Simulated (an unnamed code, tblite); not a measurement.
HfSO: GFN2-xTB, run from Python

These are simulated results from tblite 0.8.0, not measurements. The cell was built from a prototype and was relaxed with r2SCAN in plane waves (unnamed code). It may be hypothetical. It is a single sheet, repeated along a and b, with vacuum along c. All runs are without spin polarisation.

In-plane lattice: a = 3.403 Å, b = 3.403 Å, γ = 120.0°; thickness between the outer nuclei 2.41 Å. Hf is surrounded by 3 O at 2.14 Å and 3 S at 2.52 Å; O is surrounded by 3 Hf at 2.14 Å; S is surrounded by 3 Hf at 2.52 Å.

tblite solves periodic systems at the zone centre alone, so the script builds a cluster of 3×3×1 conventional cells (27 atoms), which folds in a coarse mesh of k points.

run.py reads:

```python
import json
from ase import Atoms
from ase.build import make_supercell
from ase.units import Bohr, GPa, Hartree
from tblite.interface import Calculator

atoms = Atoms(['Hf', 'O', 'S'],
              cell=[[3.40334144, 0.0, 0.0], [-1.70167072, 2.94738015, 0.0], [0.0, 0.0, 29.85313852]],
              scaled_positions=[[0.0, 0.0, 0.309675587], [0.333333333, 0.666666667, 0.33771101], [0.666666667, 0.333333333, 0.257040922]],
              pbc=True)
cluster = make_supercell(atoms, [[3, 0, 0], [0, 3, 0], [0, 0, 1]])
calc = Calculator('GFN2-xTB', cluster.numbers, cluster.positions / Bohr, lattice=cluster.cell[:] / Bohr, periodic=cluster.pbc)
calc.set('temperature', 0.02 / Hartree)
calc.set('max-iter', 150)
res = calc.singlepoint()
levels = res.get('orbital-energies') * Hartree
nv = round(res.get('orbital-occupations').sum() / 2)
cells = len(cluster) // len(atoms)
out = {'energy_per_cell': res.get('energy') * Hartree / cells, 'homo': levels[nv - 1], 'lumo': levels[nv],
       'stress': (-res.get('virial') * Hartree / cluster.get_volume() / GPa).tolist(), 'charges': res.get('charges')[:len(atoms)].tolist(), 'electrons': 2 * nv / cells}
json.dump(out, open('results.json', 'w'))
for key, value in out.items():
    print(key, value)
```

Command: `python run.py`.

What it printed:

```
------------------------------------------------------------
  cycle        total energy    energy error   density error
------------------------------------------------------------
      1     -73.52916565763  -7.3653453E+01   6.7095199E-01
      2     -42.68911226540   3.0840053E+01   1.5300054E+00
      3     -77.49414003706  -3.4805028E+01   8.2795756E-01
      4     -72.51976495471   4.9743751E+00   8.5136284E-01
      5     -75.04759613318  -2.5278312E+00   3.7114894E-01
      6     -78.78620625024  -3.7386101E+00   2.9417787E-01
      7     -78.87396065113  -8.7754401E-02   2.4058626E-01
      8     -79.55506250852  -6.8110186E-01   1.8026049E-01
      9     -79.75502937444  -1.9996687E-01   1.5664043E-01
     10     -79.89222506401  -1.3719569E-01   1.3788849E-01
     11     -80.17424461189  -2.8201955E-01   7.3506642E-02
     12     -80.26406839157  -8.9823780E-02   3.4635416E-02
     13     -80.27127947184  -7.2110803E-03   2.5939580E-02
     14     -80.27333668379  -2.0572120E-03   1.3206295E-02
     15     -80.26986532817   3.4713556E-03   1.5065029E-02
     16     -80.26989700979  -3.1681618E-05   1.4329670E-02
     17     -80.27168387335  -1.7868636E-03   1.1525850E-02
     18     -80.27310254269  -1.4186693E-03   8.3715167E-03
     19     -80.27394344123  -8.4089854E-04   4.9548115E-03
     20     -80.27416628165  -2.2284043E-04   3.7216966E-03
     21     -80.27441838524  -2.5210358E-04   1.3706611E-03
     22     -80.27444141970  -2.3034465E-05   4.0169332E-04
     23     -80.27444311236  -1.6926635E-06   2.5980076E-04
     24     -80.27444388831  -7.7594567E-07   1.6192872E-04
     25     -80.27444373140   1.5691130E-07   1.2542950E-04
     26     -80.27444422336  -4.9196341E-07   7.9150117E-05
     27     -80.27444424637  -2.3011737E-08   5.8784386E-05
     28     -80.27444426406  -1.7687611E-08   1.6538102E-05
------------------------------------------------------------

energy_per_cell -242.70876564010425
homo -12.324401768418394
lumo -11.836805226128073
stress [[0.49484579555278413, -3.1471630364596927e-06, 3.8565422933885315e-07], [-3.1471630365658496e-06, 0.49484144283792386, 2.561339475548753e-07], [3.856542293228132e-07, 2.561339475162778e-07, -0.22584860444515023]]
charges [0.9541764263283183, -0.6771665755250582, -0.2769776273094625]
electrons 16.0
```

The cycle table is in hartree for the whole cluster, and the lines after it are in eV (the energy for one cell). The printed stress is in GPa and positive in compression, and the pressure is its mean diagonal, here averaged over the vacuum too.

GFN2-xTB gives a gap of 0.49 eV. On the same cell, plane-wave PBE (unnamed code, 12×12×1 k points and the special points) gives a gap of 2.02 eV and r2SCAN a gap of 2.38 eV; on shared hosts these took about 30 and 77 core-seconds on the 3-atom cell. Spin-orbit coupling, left out in all these runs, can cut or reorder the gap by tenths of an eV, up to about 1 eV with Pb or Bi. xTB was fitted to molecules, so gaps, charges and pressures of solids can be far off, and the gap also depends on the size of the cluster.

xTB was fitted mostly to molecules, and a small cluster samples few k points, so gaps, pressures and kinks along a curve can be far from a solid's.

No spin-orbit coupling is included; it can move band edges with weight on the heavy atoms by tenths of an eV.
